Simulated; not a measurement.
SrTe (zincblende), relaxed with r2SCAN in a plane-wave code. Space group F-43m (No. 216), cubic; conventional cell a = 7.450 Å, 51.68 Å³ an atom. Sr has 4 Te at 3.23 Å; Te has 4 Sr at 3.23 Å.

The axes x, y and z are those of this cell:
```xyz
2
Lattice="0.0000 3.7248 3.7248 3.7248 0.0000 3.7248 3.7248 3.7248 0.0000" Properties=species:S:1:pos:R:3 pbc="T T T"
Sr    0.0000    0.0000    0.0000
Te    1.8624    1.8624    1.8624
```

Unstrained: With PBE the valence top lies at X and the conduction bottom at Γ, 2.766 eV higher; the smallest vertical gap, at Γ, is 2.909 eV. The r2SCAN gap is indirect, 3.226 eV (U to Γ), below the direct gap of 3.355 eV at Γ. HSE06 gives an indirect gap of 3.558 eV, from U to Γ; the least direct gap is 3.678 eV at Γ. Meshes: PBE 6×6×6, r2SCAN 6×6×6, HSE06 4×4×4. Strains are changes of length per length. After each strain the atoms were relaxed again with r2SCAN within the symmetry that the strain leaves, so tilts or polar shifts that break it weren't tested; points keep the names that they have in the unstrained zone. Note: simulated data, non-magnetic, for a generated structure that need not be the stable one.

Question: Apply epitaxial -2.05 % in the plane normal to [111], free normal strain +2.44 %. How far does the gap move, against the unstrained cell?

Answer: PBE: the gap goes from 2.766 to 2.735 eV (-0.031 eV). r2SCAN: the gap goes from 3.226 to 3.196 eV (-0.030 eV); the edges move from U → Γ to X → Γ. HSE06: the gap goes from 3.558 to 3.530 eV (-0.028 eV); the edges move from U → Γ to X → Γ. The r2SCAN energy rises by 3.3 meV an atom.

Question: Apply biaxial +1.38 % in x and y, z held. How far does the gap move, against the unstrained cell?

Answer: PBE: the gap goes from 2.766 to 2.692 eV (-0.074 eV). r2SCAN: the gap goes from 3.226 to 3.150 eV (-0.076 eV); the edges move from U → Γ to X → Γ. HSE06: the gap goes from 3.558 to 3.479 eV (-0.079 eV). The r2SCAN energy rises by 2.9 meV an atom.

Question: Apply uniaxial +5.62 % along z, other directions held. How far does the gap move, against the unstrained cell?

Answer: PBE: the gap goes from 2.766 to 2.561 eV (-0.205 eV); the edges move from X → Γ to U → Γ. r2SCAN: the gap goes from 3.226 to 3.009 eV (-0.217 eV). HSE06: the gap goes from 3.558 to 3.330 eV (-0.228 eV). The r2SCAN energy rises by 12.7 meV an atom.

Spin-orbit coupling is left out, which matters wherever the heavy atoms make up the band edges.

The meshes of the hybrids are coarse, so their gaps aren't converged to the digits shown.

Cost: 15 timed runs behind this (inputs of 2 atoms) took 2.3 to 84 s of wall time each (median 8.6 s), on 2 to 4 threads of Arm Neoverse N1 (where recorded). Among them: PBE single point (3 runs), 2.3 to 2.7 s each on 4 threads; r2SCAN single point (4 runs), 4.7 to 8.7 s each on 2 to 4 threads; PBE band structure, 7.9 s on 2 threads; PBE relaxation, 8.6 s on 2 threads; r2SCAN relaxation, 20 s on 2 threads; HSE06 single point (4 runs), 30 to 84 s each on 2 to 4 threads. Launch command of the longest: `dft run input.yaml --threads 2 --pin off --max-ram 2211MiB --backend cpu --events-out ev --progress --plain --runs-dir out`. The times give a sense of scale, and aren't a controlled comparison. Some hosts were shared with other jobs. The program was a development build.
